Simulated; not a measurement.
## KAcS₂ (NaFeO2-type structure)

The computed numbers are results of PBE, scalar-relativistic (no spin polarisation) in a plane-wave PAW code at 600 eV, Γ-centred 6×6×6 mesh, 0.05 eV Gaussian smearing. The datasets are the program's generated set soft_2.

```
K Ac S
1.0
     2.21746    1.28025    7.41731
    -2.21746    1.28025    7.41731
     0.00000   -2.56051    7.41731
K Ac S
1 1 2
Direct
  0.50000 0.50000 0.50000
  0.00000 0.00000 0.00000
  0.26211 0.26211 0.26211
  0.73789 0.73789 0.73789
```

This is a trial structure made by placing the elements on a prototype's sites, so it needn't be the stable form.

The geometry was relaxed with PBE and stays fixed; the gap of the first row includes a band path, the others are on their meshes. A negative pressure means that the level wants a smaller cell.

```json
{"level": "PBE", "k-mesh": "6×6×6", "gap (eV)": "2.89", "P (GPa)": "0.0", "f electrons (Löwdin)": "0.52", "rough cost (core-min)": "–"}
```

Task: Give the gap and the pressure for PBEsol (6×6×6).

Result: Gap 2.78 eV, pressure -1.8 GPa; cost roughly 25 core-seconds.

Task: And under PBE with spin–orbit coupling (6×6×6): gap, pressure?

Result: Gap 2.82 eV, pressure -0.1 GPa; cost about 2.3 core-minutes.

Task: Give the gap and the pressure for r²SCAN (6×6×6).

Result: Gap 3.29 eV, pressure -0.2 GPa; cost roughly 27 core-seconds.

Task: Give the gap and the pressure for LDA (6×6×6).

Result: Gap 2.69 eV, pressure -3.1 GPa; cost of the order of 23 core-seconds.

**Why the levels differ.**

To first order a pressure P at this geometry moves the equilibrium volume by ΔV/V ≈ P/B0, with B0 = 33 GPa from PBE's equation of state: r²SCAN −0.19/32.7 = −0.6 %, about 31.4 Å³/atom; PBEsol −1.78/32.7 = −5.4 %, about 29.9 Å³/atom; LDA −3.12/32.7 = −9.5 %, about 28.6 Å³/atom (from 31.59). These are estimates, not relaxations, and those over 6 % overshoot where the cell shrinks, since it stiffens.

The pressures rise from LDA over PBEsol to PBE. The gradient terms favour an uneven density and so weaken the binding; PBEsol's are smaller than PBE's, and LDA has none.

Spin–orbit coupling narrows the gap on the mesh by 0.07 eV: it mixes and splits the levels near the band edges, and the outer parts move into the gap.

Semilocal functionals underestimate band gaps, commonly by a third or more.

Pressures are a third of the stress tensor's trace; costs are rough, on shared cores.

Hardware used for the timed runs behind this: 2 threads of AMD EPYC 7R43 (Zen 3). The hosts were shared, and the program was a development build.
